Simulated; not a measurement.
The calculation used an electronic-structure code, DFT PBE, scalar-relativistic, plane waves, PAW. All cells share a 420 eV cutoff and Γ-centred k meshes spaced at most about 0.3 Å⁻¹ (2π included). No spin polarisation in the final relaxations.

These are static total energies at zero pressure.

Compare these two cells of YAl3N4, each relaxed at this level.

A.

```xyz
8
Lattice="-2.2423 2.2423 4.1600 2.2423 -2.2423 4.1600 2.2423 2.2423 -4.1600" Properties=species:S:1:pos:R:3 pbc="T T T"
Y     0.0000    0.0000    4.1600
Al    0.0000    0.0000    0.0000
Al    0.0000    2.2423    2.0800
Al    2.2423    0.0000    2.0800
N     0.0000    0.0000    6.4200
N     0.0000    0.0000    1.9000
N     0.0000    2.2423    0.0000
N     2.2423    0.0000    0.0000
```

B.

```xyz
8
Lattice="3.1552 0.0000 0.0000 0.0000 3.1552 0.0000 0.0000 0.0000 8.4411" Properties=species:S:1:pos:R:3 pbc="T T T"
Y     0.0000    0.0000    0.0000
Al    1.5776    1.5776    6.1555
Al    0.0000    0.0000    4.2205
Al    1.5776    1.5776    2.2855
N     0.0000    0.0000    6.1248
N     1.5776    1.5776    4.2205
N     0.0000    0.0000    2.3163
N     1.5776    1.5776    0.0000
```

Question: Which would you expect to be lower, and how large is the difference?

Answer: B is lower, by 16 meV/atom. A has Y and Al ordered on rock salt sites, space group I4/mmm (No. 139), 10.5 Å³/atom and a gap of 1.83 eV on its mesh; B has Y and Al ordered on rock salt sites, space group P4/mmm (No. 123), 10.5 Å³/atom and a gap of 0.87 eV. Counting N atoms around Al and Y (those within 1.25 times the shortest such distance or 1.15 times the sum of covalent radii; a plus sign parts nearer from farther groups; a slash parts the counts of unlike sites), A has Y 6, Al 2+4/6 and B has Y 6, Al 1+5/2+4. In A, Y has 6 N at 2.24–2.26 Å and 12 Al at 3.06–3.17 Å; around Al on a site of symmetry 4/mmm lie 2 N at 1.90 Å, 4 N at 2.24 Å, 8 Al at 3.06 Å and 4 Y at 3.17 Å; N on a site of symmetry 4mm is surrounded by 1 Al at 1.90 Å, 4 Al at 2.25 Å and 1 Y at 2.26 Å; 2 more sites not described. In B, around Y lie 6 N at 2.23–2.32 Å, 4 Y at 3.16 Å and 8 Al at 3.19 Å; Al on a site of symmetry 4mm is surrounded by 1 N at 1.93 Å, 5 N at 2.23–2.29 Å, 4 Al at 2.95 Å, 4 Al at 3.16 Å and 4 Y at 3.19 Å; N on a site of symmetry 4mm is surrounded by 1 Al at 1.90 Å, 4 Al at 2.23 Å and 1 Y at 2.32 Å; 3 more sites not described. Both come from invented guesses. A third cell relaxed alike, in P-4m2, lies 202 meV/atom below the lower of the two.

Kohn–Sham gaps at this level usually fall short of measured ones. Cells relaxed within their symmetry can be saddle points.

Run times: 3 of the runs behind this (PBE cell relaxation; inputs of 8 atoms) took 10 to 19 s of wall time each, on one thread of AMD EPYC 9R45 (Zen 5). Launch command: `dft run input.yaml --threads 1 --pin off --max-ram 2560MiB --backend cpu --events-out ev --progress --plain --runs-dir out`. The hosts were shared, and the program was a development build.
